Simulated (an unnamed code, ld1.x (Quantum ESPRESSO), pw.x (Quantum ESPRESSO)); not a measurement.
# From atom to crystal: PAW potential for Cs (Z = 55)

Cs, PAW, made with ld1.x (Quantum ESPRESSO) 7.5 (PBEsol, scalar-relativistic). Core [Kr] 4d10, reference 5s2 5p6 5d0 6s0.5 6p0 (charge +0.5). Waves: 5s (bound): rcut 2.35, rcutus 2.65 bohr; 6s (bound): rcut 2.35, rcutus 2.65 bohr; 5p (bound): rcut 2.70, rcutus 3.25 bohr; 6p (bound, empty): rcut 2.70, rcutus 3.25 bohr; 5d (bound, empty): rcut 4.00, rcutus 5.26 bohr; 5d channel at 0.9 Ry: rcut 4.00, rcutus 5.26 bohr. Local part: all-electron potential smoothed inside 3.25 bohr (lloc = -2). Core correction: Bessel-smoothed model core inside 2.20 bohr. Augmentation charge: BESSEL, radius 2.30 bohr.

Atomic tests: cutoffs needed: 8 Ry and 12 Ry (the cutoffs (Ry, on a coarse ladder) from which the occupation-weighted sum of valence levels, in a spherical-Bessel basis at the reference potential, stays within 10 and 1 mRy of its value at 400 Ry); ghost test: no extra level below or beside the all-electron valence levels (s, p, d, f tested) (spherical-Bessel basis up to 400 Ry, 20 bohr box); largest excitation error: -13 meV (all-electron minus pseudo) for 5s2 5p5 5d0 6s1 6p0, out of 7 test configurations.

Crystal test: bcc Cs in pw.x 7.5, no spin, 8³ k-points, Fermi–Dirac smearing 0.01 Ry, cutoffs 40/320 Ry. The reference is all-electron LAPW (unnamed code) with the same functional, mesh and smearing; V0 and B0 come from Birch–Murnaghan fits to the pressures at five volumes. Errors are pseudo minus all-electron; Δ is the rms difference of the E(V) curves that follow from these fits, minima aligned, over ±6 % about the mean V0. Mesh and smearing are coarse, so the numbers serve the comparison and aren't converged zero-temperature values; the lattice is a test structure that the element need not adopt.

```tsv
V (Å³/atom)	P all-electron (GPa)	P pseudo (GPa)
103.175	0.11	0.11
105.890	0.05	0.05
108.605	-0.00	-0.00
111.320	-0.05	-0.05
114.035	-0.09	-0.09
```

All-electron: a0 = 6.009 Å (V0 = 108.50 Å³/atom), B0 = 2.0 GPa.

Pseudopotential: mean pressure error (GPa): +0.00; a0 (Å): 6.009; a0 error (%): +0.00; B0 error (%): -1.0; Δ (meV/atom): 0.0. The largest radius (5.26 bohr) exceeds half the bond length (4.92 bohr), so the spheres overlap, which is one possible source of error among others.

Problem. At the middle volume, how do free energy and pressure move when the wave cutoff is lowered (ecutrho held at 320 Ry)?

Solution.

```tsv
cutoff (Ry)	shift of F (meV/atom)	shift of P (GPa)
18	+2.2	-0.01
24	+0.6	-0.00
32	+0.1	+0.00
```

The run at the middle volume (29 k-points, 14 iterations) took about 39 s on one core of a shared host (Neoverse-V1, 32 threads, 247 GiB, load 38).
